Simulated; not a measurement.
## Structure optimisation: manganese, simple cubic

These are results of DFT, revPBE, plane waves (420 eV) with PAW, scalar-relativistic, not measurements. The PAW files were generated under PBE, with cores re-solved for the functional.

k-point mesh 13×13×13, Fermi-Dirac smearing 0.1 eV, no spin polarisation. Cell and atoms relax.

Starting structure:

```
Mn
1.0
     2.33246    0.00000    0.00000
     0.00000    2.33246    0.00000
     0.00000    0.00000    2.33246
Mn
1
Direct
  0.00000 0.00000 0.00000
```

Q: What cell does the relaxation end in?

A: Pm-3m with a = 2.297 Å; 12.13 Å³ per atom against 12.69 at the start (-4.4 %).

Q: How much energy does the relaxation gain?

A: 15.0 meV per atom.

Spin polarisation is off here; a magnetic state may lie lower.

The revPBE relaxation behind this took 2.6 s on 2 threads of Arm Neoverse V2. The host was shared, so the time is rough. The program was a development build.
